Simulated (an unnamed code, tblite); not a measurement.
## A script for GeH2C (GFN2-xTB)

These are simulated results from tblite 0.8.0, not measurements. The cell was built from a prototype and was relaxed with r2SCAN in plane waves (unnamed code). It may be hypothetical. It is a single sheet, repeated along a and b, with vacuum along c. All runs are without spin polarisation.

The sheet's in-plane cell has a = 3.236 Å, b = 3.236 Å (γ = 120.0°), and its outermost atoms lie 3.24 Å apart along the normal. C has 1 H at 1.10 Å and 3 Ge at 1.96 Å; Ge has 1 H at 1.53 Å and 3 C at 1.96 Å; H has 1 C at 1.10 Å; H has 1 Ge at 1.53 Å.

tblite solves periodic systems at the zone centre alone, so the script builds a cluster of 3×3×1 conventional cells (36 atoms), which folds in a coarse mesh of k points.

Input script:

```python
import json
from ase import Atoms
from ase.build import make_supercell
from ase.units import Bohr, GPa, Hartree
from tblite.interface import Calculator

atoms = Atoms(['C', 'Ge', 'H', 'H'],
              cell=[[3.23603128, 0.0, 0.0], [-1.61801564, 2.80248529, 0.0], [0.0, 0.0, 30.13706666]],
              scaled_positions=[[0.333333333, 0.666666667, 0.341759987], [0.666666667, 0.333333333, 0.321593815], [0.333333333, 0.666666667, 0.378124959], [0.666666667, 0.333333333, 0.270712648]],
              pbc=True)
cluster = make_supercell(atoms, [[3, 0, 0], [0, 3, 0], [0, 0, 1]])
calc = Calculator('GFN2-xTB', cluster.numbers, cluster.positions / Bohr, lattice=cluster.cell[:] / Bohr, periodic=cluster.pbc)
calc.set('temperature', 0.02 / Hartree)
calc.set('max-iter', 150)
res = calc.singlepoint()
levels = res.get('orbital-energies') * Hartree
nv = round(res.get('orbital-occupations').sum() / 2)
cells = len(cluster) // len(atoms)
out = {'energy_per_cell': res.get('energy') * Hartree / cells, 'homo': levels[nv - 1], 'lumo': levels[nv],
       'stress': (-res.get('virial') * Hartree / cluster.get_volume() / GPa).tolist(), 'charges': res.get('charges')[:len(atoms)].tolist(), 'electrons': 2 * nv / cells}
json.dump(out, open('results.json', 'w'))
for key, value in out.items():
    print(key, value)
```

Command: `python run.py`.

Output:

```
------------------------------------------------------------
  cycle        total energy    energy error   density error
------------------------------------------------------------
      1     -45.37475664319  -4.5752042E+01   5.4417944E-01
      2     -45.30814219775   6.6614445E-02   3.3758865E-01
      3     -42.64320676998   2.6649354E+00   2.5960329E-01
      4     -45.69877659830  -3.0555698E+00   1.6700959E-02
      5     -45.69978514081  -1.0085425E-03   1.0294584E-02
      6     -45.69987436748  -8.9226668E-05   4.2926929E-03
      7     -45.70004323342  -1.6886594E-04   1.2568454E-03
      8     -45.70007017117  -2.6937756E-05   2.2198817E-04
      9     -45.70007019481  -2.3637597E-08   2.2695063E-04
     10     -45.70007045062  -2.5580665E-07   1.3226679E-05
------------------------------------------------------------

energy_per_cell -138.17358426361773
homo -10.11172989337869
lumo -5.037004403407424
stress [[0.043320887253252054, -4.294632221441502e-07, 2.9066657250249023e-08], [-4.294632221060507e-07, 0.04332045507443535, -2.894955026834501e-08], [2.9066657243962193e-08, -2.894955022225038e-08, -0.22336353958565439]]
charges [-0.1969954981981823, 0.1760569148897277, 0.05015922925891281, -0.02923137553145061]
electrons 10.0
```

The cycle table is in hartree for the whole cluster, and the lines after it are in eV (the energy for one cell). The printed stress is in GPa and positive in compression, and the pressure is its mean diagonal, here averaged over the vacuum too.

GFN2-xTB gives a gap of 5.07 eV. On the same cell, plane-wave PBE (unnamed code, 12×12×1 k points and the special points) gives a gap of 3.35 eV and r2SCAN a gap of 3.96 eV; on shared hosts these took about 10 and 23 core-seconds on the 4-atom cell. Semilocal gaps usually lie below measured ones. xTB was fitted to molecules, so gaps, charges and pressures of solids can be far off, and the gap also depends on the size of the cluster.

xTB was fitted mostly to molecules, and a small cluster samples few k points, so gaps, pressures and kinks along a curve can be far from a solid's.

Spin-orbit coupling is left out.
